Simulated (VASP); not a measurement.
Here is a VASP 6.6.1 calculation.

INCAR

```
PREC     = Accurate       # precision mode
ENCUT    = 520            # plane-wave cutoff, eV
EDIFF    = 1E-6           # SCF threshold, eV
ISMEAR   = 0              # smearing method
SIGMA    = 0.02           # smearing width, eV
LREAL    = False          # projectors in reciprocal space
LASPH    = True           # aspherical terms in the spheres
NELM     = 60             # most SCF steps
ALGO     = Normal         # electronic algorithm
ISIF     = 2              # what is computed and relaxed
LWAVE    = False          # write WAVECAR
LCHARG   = False          # write CHGCAR
LDIPOL   = True         
IDIPOL   = 3            
DIPOL    = 0.5 0.5 0.500
NBANDS   = 11             # bands
```

File KPOINTS:

```
Automatic mesh
0
Gamma
  12 12 1
```

Contents of POSCAR:

```
BP
1.0
    3.0630000000      0.0000000000      0.0000000000
   -1.5315000000      2.6526358118      0.0000000000
    0.0000000000      0.0000000000     28.0000000000
B P
1 1
Direct
    0.3333333333      0.6666666667      0.5178571429
    0.6666666667      0.3333333333      0.4821428571
```

Potentials or basis: VASP PAW LDA potentials, release 64 (B, P).

Run with:

```console
$ cat potpaw_LDA.64/B/POTCAR potpaw_LDA.64/P/POTCAR > POTCAR
$ mpirun -np 1 vasp_std > vasp.out
```

**Question.** What does it give for the band gap on the k mesh?

**Answer.** None (metal or under the smearing width).

**Question.** What does it give for the largest force?

**Answer.** 4.401 eV/Å.

Forces on the atoms (eV/Å):
```
B    0.000  0.000 -4.401
P    0.000  0.000  4.401
```

The LDA single point behind this (2 atoms in its input) took 65 s of wall time on one MPI rank of Intel Xeon Platinum 8259CL (Skylake/Cascade Lake). The host was shared with other jobs.
